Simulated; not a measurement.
Band structure of ZrSi

```
CELL_PARAMETERS angstrom
0.00000 2.69847 2.69847
2.69847 0.00000 2.69847
2.69847 2.69847 0.00000
ATOMIC_POSITIONS crystal
Zr 0.00000 0.00000 0.00000
Si 0.50000 0.50000 0.50000
```

Atoms are numbered in the order listed.

The structure comes from a relaxation in the same program, started in the rocksalt type, and has space group Fm-3m. Whether it is a known phase or the ground state wasn't checked.

Level of theory: DFT, PBE, all-electron LAPW, scalar-relativistic.

Sampling and basis: a Γ-centred 11×11×11 k mesh, Fermi–Dirac smearing of 0.03 eV, basis error target 0.5 meV/atom, no spin polarisation.

Points in fractions of the reciprocal vectors of this cell: Γ (0, 0, 0), X (0.5, 0, 0.5), U (0.625, 0.25, 0.625), K (0.375, 0.375, 0.75), L (0.5, 0.5, 0.5), W (0.5, 0.25, 0.75). The path joins them by straight lines in the order Γ–X–U–K–Γ–L–W–X; legs that retrace an earlier one aren't tabulated. Energies are in eV from the Fermi level.

(1) Metal or insulator at this level of theory?

(2) Tabulate bands 16 to 22, counted from the lowest band of the run, along the path.

Results:

(1) No gap opens: metallic or semimetallic.

(2) 
```tsv
k (1/Å)	point	band 16	band 17	band 18	band 19	band 20	band 21	band 22
0.00	Γ	-26.76	-9.55	0.07	0.07	0.07	0.67	0.67
0.29		-26.77	-9.20	-0.97	-0.31	-0.10	-0.10	0.81
0.58		-26.80	-8.37	-2.62	-1.06	-0.16	-0.16	1.17
0.87		-26.83	-7.72	-3.02	-1.65	0.11	0.11	1.57
1.16	X	-26.84	-7.58	-2.68	-1.87	0.36	0.36	1.75
1.27		-26.84	-7.55	-2.68	-1.93	0.12	0.33	2.07
1.37		-26.83	-7.46	-2.67	-2.13	-0.33	0.32	2.73
1.47		-26.83	-7.31	-2.66	-2.50	-0.78	0.47	3.08
1.58	U	-26.82	-7.15	-2.95	-2.64	-1.16	0.81	2.86
1.75		-26.82	-7.06	-3.15	-2.56	-1.54	1.38	2.70
1.93		-26.83	-7.01	-3.22	-2.48	-1.79	2.02	2.36
2.11		-26.82	-7.06	-3.15	-2.56	-1.54	1.38	2.70
2.29	K	-26.82	-7.15	-2.95	-2.64	-1.16	0.81	2.86
2.60		-26.80	-7.06	-3.72	-2.38	-1.79	1.95	2.56
2.91		-26.78	-8.11	-2.62	-1.72	-1.59	0.99	1.99
3.21		-26.76	-9.15	-0.80	-0.67	-0.57	0.31	0.82
3.52	Γ	-26.76	-9.55	0.07	0.07	0.07	0.67	0.67
3.78		-26.77	-9.28	-0.65	-0.30	-0.30	0.46	0.46
4.03		-26.77	-8.53	-2.19	-1.26	-1.26	1.13	1.13
4.28		-26.78	-7.44	-3.81	-1.89	-1.89	2.09	2.09
4.53	L	-26.79	-6.63	-4.80	-2.11	-2.11	2.67	2.67
4.74		-26.79	-6.70	-4.59	-2.18	-2.01	2.45	2.60
4.94		-26.81	-6.86	-4.02	-2.33	-1.79	2.22	2.28
5.15		-26.83	-7.01	-3.22	-2.48	-1.79	2.02	2.36
5.36	W	-26.84	-7.08	-2.54	-2.54	-2.18	2.46	2.46
5.50		-26.84	-7.16	-2.63	-2.39	-1.91	1.79	2.83
5.65		-26.84	-7.35	-2.67	-2.19	-1.21	1.11	2.64
5.79		-26.84	-7.52	-2.68	-1.97	-0.27	0.58	2.20
5.94	X	-26.84	-7.58	-2.68	-1.87	0.36	0.36	1.75
```

The run behind this (2 atoms in its input) took 10 s of wall time on one thread (processor not recorded). The program was a development build.
